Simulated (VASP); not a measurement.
Ti2C:

```
CELL_PARAMETERS angstrom
3.02465 0.00000 0.00000
-1.51232 2.61942 0.00000
0.00000 0.00000 4.83839
ATOMIC_POSITIONS crystal
Ti 0.33333 0.66667 0.75933
Ti 0.66667 0.33333 0.24067
C 0.00000 0.00000 0.00000
```

The cell was built by a generator and needn't be a form met in nature.

| Item | Value |
| --- | --- |
| Program | VASP 6.6.1 |
| Task | single point |
| Functional | PBE |
| Potentials or basis | VASP PAW PBE potentials, release 64 (Ti_sv, C) |
| Cutoff | 520 eV |
| k mesh | 10 × 10 × 6 |
| Occupations | fermi-dirac, width 0.05 eV |
| Spin | no spin polarisation |

On this cell: pressure 6.5 GPa; largest force 0.022 eV/Å; band gap on the k mesh none (metal or under the smearing width).

The same run follows on a disturbed copy (atoms moved at random, drawn with an rms of 0.05 Å):

```xyz
3
Lattice="3.0246 0.0000 0.0000 -1.5123 2.6194 0.0000 0.0000 0.0000 4.8384" Properties=species:S:1:pos:R:3 pbc="T T T"
Ti   -0.0033    1.7937    3.6458
Ti    1.5339    0.8241    1.1826
C     0.0221   -0.0117   -0.0060
```

Q: What does the disturbed cell give?

A: The energy (extrapolated to zero smearing) moves by +13.3 meV/atom; pressure 4.9 GPa; largest force 0.748 eV/Å; band gap on the k mesh none (metal or under the smearing width).

Forces on the atoms (eV/Å):
```
Ti   0.247 -0.608  0.358
Ti  -0.043  0.452 -0.394
C   -0.204  0.155  0.036
```

Stress tensor (GPa, compression positive):
```
 4.85 -0.01 -1.12
-0.01  5.23  3.85
-1.12  3.85  4.62
```

Cost: of two timed runs behind this (PBE single point; inputs of 3 atoms), the shorter took 1.7 min of wall time and the longer 2.9 min, on one MPI rank of Intel Xeon Platinum 8259CL (Skylake/Cascade Lake). Launch command: `mpirun -np 1 vasp_std > vasp.out`. The hosts were shared, so the times are rough.
